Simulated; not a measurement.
A decomposition energy, worked out: Ga3B2As5

These are results of DFT PBE, scalar-relativistic, plane waves, PAW, not measurements. All cells share a 420 eV cutoff and Γ-centred k meshes spaced at most about 0.3 Å⁻¹ (2π included). No spin polarisation.

Energies over the elements count from the elements' standard structures at the same level, with no fitted energy shifts.

Temperature and zero-point effects are left out. The reference form of As is held partly by dispersion forces, which this level lacks.

A trial structure of Ga3B2As5 (reached from: Ga and B ordered on zinc blende sites; relaxed: space group I-4m2 (No. 119), a = 3.758 Å, c = 27.526 Å) has a formation energy of -0.041 eV/atom. At its composition the lowest mixture among the elements and 4 reference phases computed alike (others may be missing) consists of these:

| phase | source | ΔE_f (eV/atom) |
| --- | --- | --- |
| As (solid) | element | -0.001 |
| B6As (R-3m) | Materials Project | -0.174 |
| GaAs (F-43m) | COD | -0.352 |

The lowest database cell of As (-0.001) lies slightly below the reference, hence the non-zero entry.

**Question.** Write the balanced decomposition and find its energy per atom, per formula unit and per mole of formula units.

**Answer.** Balancing Ga, B and As gives 3 Ga3B2As5 → 5 As + B6As + 9 GaAs. The left side holds 30 atoms, and the products take 5/30 (As), 7/30 (B6As) and 18/30 (GaAs) of them. The mixture therefore lies at 5/30 × (-0.001) + 7/30 × (-0.174) + 18/30 × (-0.352) = -0.252 eV/atom. The reaction energy is -0.252 − (-0.041) = -0.211 eV/atom. Times 10 atoms that is -2.110 eV per Ga3B2As5, and times 96.485 it is -204 kJ per mole of Ga3B2As5. Decomposition is downhill, so the trial structure is unstable against this mixture.
